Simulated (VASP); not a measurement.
The system is Ta3Si3N.

```
Ta Si N
1.0
     4.77924    0.00000    0.00000
     0.00000    4.77924    0.00000
     0.00000    0.00000    4.77924
Ta Si N
3 3 1
Direct
  0.50000 0.00000 0.00000
  0.00000 0.50000 0.00000
  0.00000 0.00000 0.50000
  0.00000 0.50000 0.50000
  0.50000 0.00000 0.50000
  0.50000 0.50000 0.00000
  0.00000 0.00000 0.00000
```

The cell was built by a generator and needn't be a form met in nature.

| Quantity | Value |
| --- | --- |
| Program | VASP 6.6.1 |
| Task | relaxation of cell and atoms |
| Functional | PBE |
| Potentials or basis | VASP PAW PBE potentials, release 64 (Ta_pv, Si, N) |
| Cutoff | 520 eV |
| k mesh | 3 × 3 × 3 |
| Occupations | gaussian, width 0.15 eV |
| Spin | no spin polarisation |

At the start: pressure 14.6 GPa; volume 15.59 Å³/atom.

How do energy, volume and symmetry change on relaxing?

Over 3 steps the energy falls by 56.2 meV/atom and the volume is 16.96 Å³/atom (+8.7 %); space group Pm-3m (No. 221, to 0.05 Å).

The path:
| step | energy change (eV) | largest force (eV/Å) | pressure (GPa) | volume (Å³) |
| --- | --- | --- | --- | --- |
| 1 | 0.0000 | 0.0000 | 14.62 | 109.16 |
| 2 | 0.3295 | 0.0000 | -14.16 | 133.22 |
| 3 | -0.3936 | 0.0000 | -0.41 | 118.69 |

Final structure:
```
Ta Si N
1.0
     4.91439    0.00000    0.00000
     0.00000    4.91439    0.00000
     0.00000    0.00000    4.91439
Ta Si N
3 3 1
Direct
  0.50000 0.00000 0.00000
  0.00000 0.50000 0.00000
  0.00000 0.00000 0.50000
  0.00000 0.50000 0.50000
  0.50000 0.00000 0.50000
  0.50000 0.50000 0.00000
  0.00000 0.00000 0.00000
```

Caveat: the k mesh is coarse (spacing up to 0.44 Å⁻¹), so the values aren't converged.

The PBE cell relaxation behind this (7 atoms in its input) took 24 s on 2 MPI ranks of Intel Xeon Platinum 8259CL (Skylake/Cascade Lake). The command was `mpirun -np 2 vasp_std > vasp.out`. The host was shared, so the time is rough.
